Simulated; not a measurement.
# La3ScN4 (ordering on rocksalt) by several functionals

All numbers come from an electronic-structure code. Simulation only: non-magnetic, and no claim that this is the phase found in nature.

La3ScN4 as one 8-atom ordering (P4/mmm) on the rocksalt lattice, relaxed with r2SCAN. It is tetragonal, P4/mmm (No. 123); a = 3.643 Å, c = 10.345 Å in the conventional setting, 17.16 Å³ an atom. Around Sc lie 6 N at 2.22–2.58 Å; around N lie 1 Sc at 2.22 Å and 5 La at 2.58–2.95 Å; around La lie 6 N at 2.37–2.80 Å; around N lie 6 La at 2.58–2.80 Å; around La lie 6 N at 2.58–2.95 Å; around N lie 2 La at 2.37 Å and 4 Sc at 2.58 Å.

Relaxed lattice by functional, symmetry kept:
```
functional  k mesh  a (Å)   c (Å)  volume (Å³/atom)
       PBE   6×6×2  3.646  10.374             17.24
    r2SCAN   6×6×2  3.643  10.345             17.16
```

On this one geometry the levels give:
```
  level  k mesh             gap (eV)      kind  edges  least direct gap (eV)        rough cost
    PBE   8×8×4  none (overlap 0.24)         –      –                      –   60 core-seconds
PBE+SOC   8×8×4  none (overlap 0.29)         –      –                      –    7 core-minutes
 r2SCAN   8×8×4  none (overlap 0.01)         –      –                      –  100 core-seconds
  HSE06   4×4×2                 0.49  indirect  M → Γ                   0.62    9 core-minutes
```
All runs use a smearing of 0.02 eV.
Wave cutoffs: 420 eV, 500 eV (r2SCAN).
Costs come from shared machines and give only the order; PBE's includes the band path. The runs had 4 threads of Arm Neoverse N1, on a shared host.

HSE06 gives an indirect gap of 0.49 eV, from M to Γ; the least direct gap is 0.62 eV at M. PBE+SOC gives no gap: the lowest nominally empty band dips 0.29 eV below the top of the last filled one (its bottom at Γ, the top at M–A (0.50 of the way from M)), so the cell is a metal or semimetal at this level.

The levels disagree on the kind of gap: indirect with HSE06; no gap with PBE, PBE+SOC, r2SCAN.

Only the levels marked +SOC include spin-orbit coupling.

The meshes of the hybrids are coarse, so their gaps aren't converged to the digits shown.
